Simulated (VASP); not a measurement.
**VASP 6.6.1 run: CaS**

INCAR

```
NSW = 0
ENCUT = 520
ISIF = 2
IBRION = -1
NELM = 120
LASPH = .TRUE.
METAGGA = R2SCAN
LCHARG = .FALSE.
ISMEAR = 0
ALGO = Normal
NBANDS = 15
LREAL = Auto
LWAVE = .FALSE.
EDIFF = 1E-7
PREC = Accurate
SIGMA = 0.01
```

KPOINTS

```
KPOINTS created by Atomic Simulation Environment
0
Gamma
8 8 8
0 0 0
```

POSCAR

```
Ca S
 1.0000000000000000
     3.3423107234999998    0.0000000000000000    0.0000000000000000
     0.0000000000000000    3.3423107234999998    0.0000000000000000
     0.0000000000000000    0.0000000000000000    3.3423107234999998
 Ca  S
   1   1
Cartesian
  0.0000000000000000  0.0000000000000000  0.0000000000000000
  1.6711553617499997  1.6711553617499997  1.6711553617499997
```

The recommended PBE PAW datasets give the neutral cell 16 valence electrons.

Command

```
mpirun -np 1 vasp_std
```

**Question.** How does this run end, and what does it give?

**Answer.** It converged. Results: gap between bands v and c on the k mesh 1.51 eV; least direct gap on the k mesh 1.63 eV; pressure 10.1 GPa. Band v is the last that the valence electrons fill when counted band by band, and c is the next.

OSZICAR

```
N       E                     dE             d eps       ncg     rms          rms(c)
DAV:   1     0.104283645571E+03    0.10428E+03   -0.79193E+03  1050   0.105E+03
DAV:   2    -0.177813256853E+02   -0.12206E+03   -0.11485E+03  1274   0.273E+02
DAV:   3    -0.221190488338E+02   -0.43377E+01   -0.42818E+01  1374   0.498E+01
DAV:   4    -0.222968460756E+02   -0.17780E+00   -0.17763E+00  1494   0.878E+00
DAV:   5    -0.222983268945E+02   -0.14808E-02   -0.14807E-02  1381   0.772E-01    0.588E+00
DAV:   6    -0.190299209182E+02    0.32684E+01   -0.14474E+00  1502   0.113E+01    0.509E+00
DAV:   7    -0.190265654941E+02    0.33554E-02   -0.31004E-01  1274   0.382E+00    0.136E+00
DAV:   8    -0.190152630696E+02    0.11302E-01   -0.52569E-02  1267   0.175E+00    0.114E+00
DAV:   9    -0.190137632150E+02    0.14999E-02   -0.60244E-03  1267   0.817E-01    0.287E-01
DAV:  10    -0.190137919300E+02   -0.28715E-04   -0.28813E-04  1307   0.153E-01    0.479E-02
DAV:  11    -0.190138123837E+02   -0.20454E-04   -0.14765E-04  1225   0.709E-02    0.170E-02
DAV:  12    -0.190138024466E+02    0.99370E-05   -0.24558E-05  1302   0.369E-02    0.708E-03
DAV:  13    -0.190138029149E+02   -0.46830E-06   -0.13901E-06  1227   0.100E-02    0.213E-03
DAV:  14    -0.190138028938E+02    0.21159E-07   -0.38248E-08   765   0.158E-03
   1 F= -.19013803E+02 E0= -.19013803E+02  d E =-.220685E-17
```

On sound settings r²SCAN gives a gap of 1.51 eV on its mesh and a pressure of 10.1 GPa for the intended cell.

Run time: the VASP run behind this (2 atoms in its input) took 1.7 min of wall time on one MPI rank of Intel Xeon Platinum 8488C. The host was shared with other jobs, which can slow a run.
